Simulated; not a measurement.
A crystal relaxed with r2SCAN has space group P4/mmm (No. 123) and a = 3.171 Å, c = 4.478 Å.

| atom | site | x | y | z |
| --- | --- | --- | --- | --- |
| Xx | 1a | 0.0000 | 0.0000 | 0.0000 |
| N | 1b | 0.0000 | 0.0000 | 0.5000 |
| Lu | 1d | 0.5000 | 0.5000 | 0.5000 |
| N | 1c | 0.5000 | 0.5000 | 0.0000 |

With r2SCAN the gap is 0.95 eV and direct, at Γ. With HSE06 the gap is 1.77 eV and direct, at Γ. Meshes: r2SCAN 8×8×6, HSE06 6×6×4. r2SCAN's ε∞ is 8.6 along x and y, 7.3 along z.

Problem. Which element is Xx?
A. In
B. Ga
C. Tl
D. Al

Solution. D. Xx is Al: LuAlN2 as one 4-atom ordering (P4/mmm) on the rocksalt lattice. Around Al lie 6 N at 2.24 Å; around N lie 2 Al at 2.24 Å and 4 Lu at 2.24 Å; around Lu lie 6 N at 2.24 Å; around N lie 2 Lu at 2.24 Å and 4 Al at 2.24 Å.

Note: simulated data, non-magnetic, for a generated structure that need not be the stable one.

The runs are scalar-relativistic, without spin-orbit coupling.

The meshes of the hybrids are coarse, so their gaps aren't converged to the digits shown.

Run times: 7 timed runs behind this (inputs of 4 atoms) took 2.9 s to 2.7 min of wall time each (median 16 s), on 2 threads of Arm Neoverse V2. Of these: r2SCAN single point, 5.7 s; r2SCAN relaxation, 16 s; HSE06 single point, 71 s. Each time covers all that its run computed. The hosts were shared, and the program was a development build.
